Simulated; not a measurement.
Theory: DFT PBE, scalar-relativistic, plane waves, PAW. All cells share a 420 eV cutoff and Γ-centred k meshes spaced about 0.3 Å⁻¹ or finer (0.25 for metals, 2π included). No spin polarisation.

Structures of Ge2RuW4, relaxed with PBE:

A. Space group Cmmm (No. 65), orthorhombic, a = 5.047 Å, b = 8.296 Å, c = 5.116 Å. Ge is surrounded by 2 Ru at 2.43 Å, 2 Ge at 2.52 Å and 8 W at 2.77–2.93 Å; Ru is surrounded by 4 Ge at 2.43 Å and 8 W at 2.85–2.91 Å; W on a site of symmetry mm2 is surrounded by 1 W at 2.45 Å, 1 W at 2.66 Å, 4 Ge at 2.77 Å, 2 Ru at 2.85 Å and 6 W at 3.02–3.13 Å; around W on a site of symmetry m2m lie 9 W at 2.77–3.13 Å, 2 Ru at 2.91 Å and 4 Ge at 2.93 Å.

B. Space group R-3m (No. 166), trigonal, a = 4.394 Å, c = 19.294 Å. Around Ge lie 3 Ru at 2.70 Å, 5 W at 2.71–2.80 Å, 3 W at 3.13 Å and 3 Ge at 3.14 Å; Ru has 6 Ge at 2.70 Å, 2 W at 2.76 Å and 6 W at 3.16 Å; around W on its first site lie 4 W at 2.67–2.69 Å, 4 Ge at 2.71–2.80 Å, 3 W at 3.11 Å and 3 Ru at 3.16 Å; around W on its second site lie 6 W at 2.69–2.70 Å, 1 Ge at 2.75 Å, 1 Ru at 2.76 Å, 3 W at 3.11 Å and 3 Ge at 3.13 Å.

C. Space group P-4m2 (No. 115), tetragonal, a = 4.313 Å, c = 6.259 Å. Ge is surrounded by 2 Ru at 2.54 Å, 9 W at 2.80–3.06 Å and 1 W at 3.37 Å; Ru has 4 Ge at 2.54 Å, 4 W at 2.66 Å and 2 W at 3.13 Å; W on a site of symmetry 2mm has 2 Ru at 2.66 Å, 4 W at 2.67 Å, 5 Ge at 2.89–3.06 Å and 1 Ge at 3.37 Å; W on a site of symmetry -4m2 is surrounded by 4 W at 2.67 Å, 4 Ge at 2.80 Å, 4 W at 3.05 Å and 2 Ru at 3.13 Å; 1 more site not described.

With PBE the energies per atom relative to A are: B −121 meV, C +11 meV.

Question: Does r2SCAN, as single points on these cells at 500 eV, keep the order?

Answer: Two of them come within 10 meV/atom on cells that aren't relaxed at this level, so their order isn't resolved.

| cell | group | coarse PBE screen (meV/atom, to 10) | PBE, fine mesh (meV/atom) | r2SCAN at the PBE cell (meV/atom) | r2SCAN pressure (GPa) | gap PBE (eV) | gap r2SCAN (eV) |
| --- | --- | --- | --- | --- | --- | --- | --- |
| A | Cmmm | 0 | 0 | 0 | -5.4 | 0.00 | 0.00 |
| B | R-3m | -110 | -121 | -114 | -5.2 | 0.00 | 0.00 |
| C | P-4m2 | 0 | 11 | 0 | -4.4 | 0.00 | 0.00 |

Energies count from A, gaps are read on the mesh, and pressure is positive in compression.

Even the lowest cell shown lies +0.12 eV/atom against the elements' standard structures at this level. For metals, differences of a few meV/atom aren't resolved. These runs have no spin–orbit coupling, which can matter for W. Trial moments fell under 0.15 μB along the way in Cmmm, R-3m and P-4m2; another start might hold them. With atoms moved at random, B came back, yet its phonons dip to 23i cm⁻¹, so its stability is open. Other cells relaxed within their symmetry can be saddle points.

Wall times, where recorded: PBE single point (3 runs, 7 atoms), 28 to 45 s each on one thread; r2SCAN single point (3 runs, 7 atoms), 57 s to 2 min each on one thread; PBE cell relaxation (3 runs, 7 atoms), 2.3 to 4.3 min each on one thread; PBE phonon run, 52 min on 3 threads. They ran on Intel Xeon at 2.7 GHz. Launch command of the longest: `dft run input.yaml --threads 3 --pin off --max-ram 7680MiB --backend cpu --events-out ev --progress --plain --runs-dir out`. The times give a sense of scale, and aren't a controlled comparison. The hosts were shared with other jobs. The program was a development build.
